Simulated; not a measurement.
## Relaxing Al₃Se₂

Level of theory: DFT PBE, scalar-relativistic, plane waves, PAW. Cutoff 420 eV, Γ-centred k mesh, Gaussian smearing, no spin polarisation in the final step.

The start puts Al₃Se₂ on the sites of a reported Cr2S3 cell (R-3, No. 148), with Se in place of Cr, Al in place of S, at a guessed volume.

```
Al Se
1.0
     3.07403    1.77479    5.76388
    -3.07403    1.77479    5.76388
     0.00000   -3.54959    5.76388
Al Se
6 4
Direct
  0.58330 0.91670 0.25000
  0.25000 0.58330 0.91670
  0.91670 0.25000 0.58330
  0.41670 0.08330 0.75000
  0.75000 0.41670 0.08330
  0.08330 0.75000 0.41670
  0.50000 0.50000 0.50000
  0.00000 0.00000 0.00000
  0.33330 0.33330 0.33330
  0.66670 0.66670 0.66670
```

Cell and atoms relax at zero pressure; the relaxation can't lower the symmetry of the start. After a coarse first stage the cell is made exact in the group found at 0.06 Å.

The zero of energy is the elements' standard structures at the same level; no fitted shifts are applied.

(1) What does it relax into?

(2) What are its volume, energy, density and gap?

Results:

(1) It keeps R-3 (No. 148), but not the shape of the type it started on. Conventional cell: a = 6.273 Å, c = 19.480 Å. Al is coordinated by 1 Se at 2.52 Å, 1 Al at 2.61 Å, 2 Se at 2.72–2.76 Å and 2 Al at 2.92 Å; around Se on Wyckoff site b (1 atom of the primitive cell) lie 6 Al at 2.76 Å; Se on Wyckoff site a (1 atom of the primitive cell) has 6 Al at 2.72 Å; around Se on Wyckoff site c (2 atoms of the primitive cell) lie 3 Al at 2.52 Å.

```
Al Se
1.0
     3.13656    1.81089    6.49348
    -3.13656    1.81089    6.49348
     0.00000   -3.62179    6.49348
Al Se
6 4
Direct
  0.60185 0.93640 0.13425
  0.13425 0.60185 0.93640
  0.93640 0.13425 0.60185
  0.39815 0.06360 0.86575
  0.86575 0.39815 0.06360
  0.06360 0.86575 0.39815
  0.50000 0.50000 0.50000
  0.00000 0.00000 0.00000
  0.29214 0.29214 0.29214
  0.70786 0.70786 0.70786
```

(2) The volume per atom is 22.13 Å³, the density is 3.59 g/cm³ and the energy over the elements is -0.22 eV/atom. The gap on the 9×9×9 mesh is 0 eV (a metal).

The final run used a 9×9×9 mesh on its 10-atom cell and 0.10 eV smearing. The k mesh leaves about 4 meV/atom of noise in metals. Symmetry constrained the relaxation, so the result can be a saddle point.

Timing: 5 timed runs behind this took 1.9 s to 13 min of wall time each (median 40 s), on one thread (processor not recorded). Of these: PBE single point, 40 s; PBE cell relaxation (2 runs), 89 s to 13 min each. Each time covers all that its run computed. The program was a development build.
